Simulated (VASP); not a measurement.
VASP inputs for CsI (strained rocksalt)

INCAR

```
NBANDS = 15
NELM = 120
ISMEAR = 0
ENCUT = 520
ISIF = 2
METAGGA = R2SCAN
LWAVE = .FALSE.
LCHARG = .FALSE.
NSW = 0
LASPH = .TRUE.
ALGO = Normal
LREAL = .FALSE.
PREC = Accurate
SIGMA = 0.01
IBRION = -1
EDIFF = 1E-7
```

KPOINTS

```
KPOINTS created by Atomic Simulation Environment
0
Gamma
6 6 6
0 0 0
```

KPOINTS_OPT

```
special points
6
Reciprocal
0.0000000000 0.0000000000 0.0000000000 1
0.5000000000 0.0000000000 0.5000000000 1
0.6250000000 0.2500000000 0.6250000000 1
0.3750000000 0.3750000000 0.7500000000 1
0.5000000000 0.5000000000 0.5000000000 1
0.5000000000 0.2500000000 0.7500000000 1
```

POSCAR

```
Cs I
 1.0000000000000000
     0.0000000000000000    3.8932108015000000    3.6985502613999999
     3.8932108015000000    0.0000000000000000    3.6985502613999999
     3.8932108015000000    3.8932108015000000    0.0000000000000000
 Cs  I
   1   1
Cartesian
  0.0000000000000000  0.0000000000000000  0.0000000000000000
  3.8932108014999995  3.8932108014999995  3.6985502613999999
```

VASP ran with the recommended PBE PAW datasets (16 valence electrons in the cell).

Task: Estimate the main results of this run.

Result: gap between bands v and c 4.49 eV; least direct gap 4.49 eV; pressure 0.7 GPa.

Band v is the last that the valence electrons fill when counted band by band, and c is the next. Levels in eV from the top of v:

```csv
point,v−1,v,c,c+1
Γ,-0.10,0.00,4.49,5.99
X,-0.19,-0.09,4.72,6.67
K,-0.32,-0.24,5.35,7.12
L,-0.46,-0.45,6.29,6.87
W,-0.33,-0.20,5.99,6.02
```

Time and hardware: the r2SCAN single point behind this (2 atoms in its input) took 2.6 min of wall time on one MPI rank of Intel Xeon Platinum 8488C. The command was `mpirun -np 1 vasp_std`. The host was shared with other jobs.
